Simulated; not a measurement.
# Two states of MnO₂

```yaml
crystal:
  lattice:
    - [4.40441, 0.00000, 0.00000]
    - [0.00000, 4.40441, 0.00000]
    - [0.00000, 0.00000, 2.89524]
  atoms:
    - { symbol: Mn, position: [0.00000, 0.00000, 0.00000] }
    - { symbol: Mn, position: [0.50000, 0.50000, 0.50000] }
    - { symbol: O, position: [0.30400, 0.30400, 0.00000] }
    - { symbol: O, position: [0.69600, 0.69600, 0.00000] }
    - { symbol: O, position: [0.80400, 0.19600, 0.50000] }
    - { symbol: O, position: [0.19600, 0.80400, 0.50000] }
```

Level: r2SCAN; 500 eV; 5×5×8 Γ-centred mesh; fermi-dirac occupations (width 0.0188 eV); the program, fixed geometry.

State A: Mn1 up, Mn2 up (collinear spin). State B: Mn1 up, Mn2 down (collinear spin).

Question: Compare the two self-consistent states.

Answer: State B is lower by 17.3 meV an atom at zero smearing.

| state | free energy (meV/atom) | largest moment in a small sphere (μB) | net moment (μB/cell) | gap on mesh (eV) | pressure (GPa) | largest force (eV/Å) |
| --- | --- | --- | --- | --- | --- | --- |
| A | 17.3 | 2.51 | 6.00 | 0.17 | -4.3 | 0.29 |
| B | 0.0 | 2.43 | 0.00 | 0.47 | -5.9 | 0.26 |

Origin: a known structure type with other elements, at an estimated volume, so it need not be a known compound. Caveats: an odd or shifted mesh can miss the band edges, so this level's true gap may be smaller.

Of two timed runs behind this (inputs of 6 atoms), the shorter needed 77 s of wall time and the longer 92 s, on one thread (processor not recorded). The program was a development build.
